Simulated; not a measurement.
# CO2: before and after

These are results of an electronic-structure code, DFT PBE, scalar-relativistic, plane waves, PAW, not measurements. All cells share a 420 eV cutoff and Γ-centred k meshes spaced at most 0.3 Å⁻¹ (0.19 for metals, 2π included).

The start was the Cu2Sb type (P4/nmm, No. 129), relaxed within its symmetry. A cell of 6 atoms (1 times the primitive one) was then disturbed at random, relaxed without symmetry and relaxed once more on a fine mesh. The k mesh leaves about 4 meV/atom of noise in metals. Weakly bound directions are ill-defined at this level, which has no dispersion term.

Before:

Space group P4/nmm:1 (No. 129). a = 3.195 Å, b = 3.195 Å, c = 6.929 Å, α = 90.00°, β = 90.00°, γ = 90.00°
```tsv
atom	site	symmetry	x	y	z
C	2c	4mm	0.0000	0.5000	0.8762
O	2a	-4m2	0.0000	0.0000	0.0000
O	2c	4mm	0.0000	0.5000	0.7083
```

After:

```
C O
1.0
     3.93877    0.00000    0.00000
     0.03037    4.06981    0.00000
     0.65393   -0.00157    7.43635
C O
2 4
Direct
  0.50000 0.50000 0.50000
  0.50000 0.00000 0.00000
  0.67792 0.33670 0.40226
  0.32395 0.83832 0.09825
  0.32208 0.66330 0.59774
  0.67605 0.16168 0.90175
```

**Question.** Is this a distortion of the same structure or a reconstruction, and what lowers the energy?

**Answer.** A reconstruction, from P4/nmm (No. 129) to P-1 (No. 2). Each C has on average 2 O contacts in place of 1, longer on average (1.16 → 1.17 Å); the metal becomes a semiconductor on the mesh (6.51 eV).

**Question.** What does it gain?

**Answer.** 1392 meV/atom, with the volume going from 11.79 to 19.87 Å³/atom. Against the elements the energy goes from 0.05 to -1.34 eV/atom.

This form isn't the usual stable structure of the compound.

Cost: 4 runs of about 12 core-minutes in all, on Intel Xeon 6975P-C (Granite Rapids) (shared hosts).